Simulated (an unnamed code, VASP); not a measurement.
## TiS2 in VASP and in the unnamed code

The input POSCAR:

```
TiS2
1.0
    3.5013235685      0.0000000000      0.0000000000
   -1.7506617842      2.9536675990      0.0000000000
    0.0000000000      0.0000000000      5.7387203108
Ti S
1 2
Direct
    0.0000000000      0.0000000000      0.0000000000
    0.3345910196      0.6691820392      0.2419251145
    0.6654089804      0.3308179608      0.7580748855
```

INCAR.step1

```
SYSTEM = TiS2
PREC = Accurate ; ENCUT = 520
ISMEAR = -1 ; SIGMA = 0.02
LREAL = .False. ; LASPH = .True.
NELM = 100 ; NBANDS = 19
GGA = PE ; ALGO = Normal
EDIFF = 1E-4 ; LWAVE = .True.
LCHARG = .False.
```

The input INCAR.step2:

```
SYSTEM = TiS2
PREC = Accurate ; ENCUT = 520
EDIFF = 1E-6 ; ISMEAR = -1
SIGMA = 0.02 ; LREAL = .False.
LASPH = .True. ; NELM = 100
ALGO = Normal ; ISIF = 2
LWAVE = .False. ; LCHARG = .True.
METAGGA = R2SCAN ; LMIXTAU = .True.
LELF = .True. ; LVHAR = .True.
NBANDS = 19 ; ISTART = 1
```

File KPOINTS:

```
regular mesh
0
Gamma
  12 12 4
  0 0 0
```

Input for the unnamed code:

```yaml
crystal:
  lattice:
    - [3.5013235685, 0.0, 0.0]
    - [-1.7506617842, 2.953667599, 0.0]
    - [0.0, 0.0, 5.7387203108]
  atoms:
    - { symbol: Ti, position: [0.0, 0.0, 0.0] }
    - { symbol: S, position: [0.3345910196, 0.6691820392, 0.2419251145] }
    - { symbol: S, position: [0.6654089804, 0.3308179608, 0.7580748855] }
kpoints:
  mp_grid: { grid: [12, 12, 4] }
  band_path:
    path:
      - [0.0, 0.0, 0.0]
      - [0.5, 0.0, 0.0]
      - [0.3333333333, 0.3333333333, 0.0]
      - [0.0, 0.0, 0.5]
      - [0.5, 0.0, 0.5]
      - [0.3333333333, 0.3333333333, 0.5]
    npoints: 1
hamiltonian:
  xc: r2scan
scf:
  occupations: { method: fermi_dirac, width: 0.02 }
  n_extra_bands: 4
output:
  forces: true
  stress: true
  eigenvalues: true
```

Change from the starting cell: uniaxial_x strain +2.7%.

Alike in both runs: task single point; functional r2SCAN; k mesh 12 × 12 × 4; occupations fermi-dirac, width 0.02 eV; no spin polarisation.

|  | VASP | unnamed code |
| --- | --- | --- |
| version | VASP 6.6.1 | unnamed code |
| potentials or method | VASP PAW PBE potentials, release 64 (Ti_sv, S) | plane waves, PAW |
| plane-wave cutoff (eV) | 520 | 500 |
| valence electrons in the cell | 24 | 24 |

The unnamed code gave:

| Quantity | Value |
| --- | --- |
| pressure (GPa) | -0.7 |
| largest component of the traceless stress (GPa) | 2.24 |
| rms of the force components (eV/Å) | 0.019 |

Task: Estimate VASP's values.

Result: Pressure (GPa): -0.6; largest component of the traceless stress (GPa): 2.24; rms of the force components (eV/Å): 0.012.

Atom by atom the forces differ by 0.007 eV/Å (rms over components).

Caveats: the PAW data sets were made with another functional, which shifts forces and pressure a little (VASP). A k mesh can miss the band edges.

Cost of the runs:

- unnamed code: 12 s of wall time on 4 threads (processor not recorded), started by `dft run input.yaml --threads 4 --pin off --max-ram 3686MiB --backend cpu --events-out ev --progress --plain --runs-dir out`.

Each time is that of a single run on a shared host, so it is rough. A run may also have computed things that aren't shown. The unnamed code was a development build. These times show the scale of the cost.
